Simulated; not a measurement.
Charge transition levels of Ca started on an Al site in wurtzite AlN

Supercell of 96 atoms (a = 9.341 Å, b = 10.787 Å, c = 9.967 Å, α = 90.00°, β = 90.00°, γ = 90.00°), the single k point (¼, ¼, ¼) without its symmetry partners, the program with PAW and plane waves, without spin–orbit coupling. Each charge state was relaxed with PBEsol; where several starts ran, each row takes the lowest. The valence top and gap of the host come from its small cell on a dense mesh, with the band extrema sought between the mesh points, lined up by the mean potential. Energies hold the monopole and alignment terms (assumed dielectric constant 8.5) and put the Fermi level at the host's valence top.

PBEsol (host gap 4.09 eV):

```tsv
charge	energy less that of q = 0 (eV)	moment (μB)	nearest atoms to the placed atom or the middle of the vacant sites (Å)
0	0.000	1.0	N 2.18, N 2.19, N 2.19, N 2.24
−1	0.653	0 (no spin)	N 2.17, N 2.17, N 2.18, N 2.23
```

Q: Where do the PBEsol transition levels lie? A level (q/q′) is [E(q′) − E(q)]/(q − q′).

A: Among the charges computed, from the valence top: (0/−1) at 0.65 eV.

Semilocal functionals tend to spread a hole or an electron that a hybrid traps.

Calcium acts as an acceptor here, with its (0/−1) level at 0.65 eV, low in the gap but far above thermal energies at room temperature. Divalent Ca in place of trivalent Al leaves one electron too few for the bonding states, and the moment of 1.0 μB in the neutral state fits a single hole, probably of mainly N 2p character. Filling it shortens the listed Ca–N distances only slightly, as expected when the nitrogen neighbours become more negative, and gives no sign of a strong distortion around one of them. The large Ca ion is squeezed in the Al site, and this strain may help to push the level up from the valence band.

The host gap of 4.09 eV is well below the known gap of AlN, mainly because a semilocal functional lacks the derivative discontinuity. The level supports weak hole release by isolated Ca, but without a positive charge state it remains open whether the neutral acceptor can trap a second hole.

Wall times, where recorded: PBEsol single point (3 runs), 0.7 to 31 s each on 7 threads; PBEsol relaxation (2 runs, 96 atoms), 4.5 to 6.2 s each on one NVIDIA GB200 GPU, with 8 threads. They ran on 7 to 8 threads of Arm Neoverse V2 (where recorded), plus one NVIDIA GB200 GPU for 2 of the runs. This isn't a like-for-like benchmark. Some machines were shared with other jobs. The program was a development build.
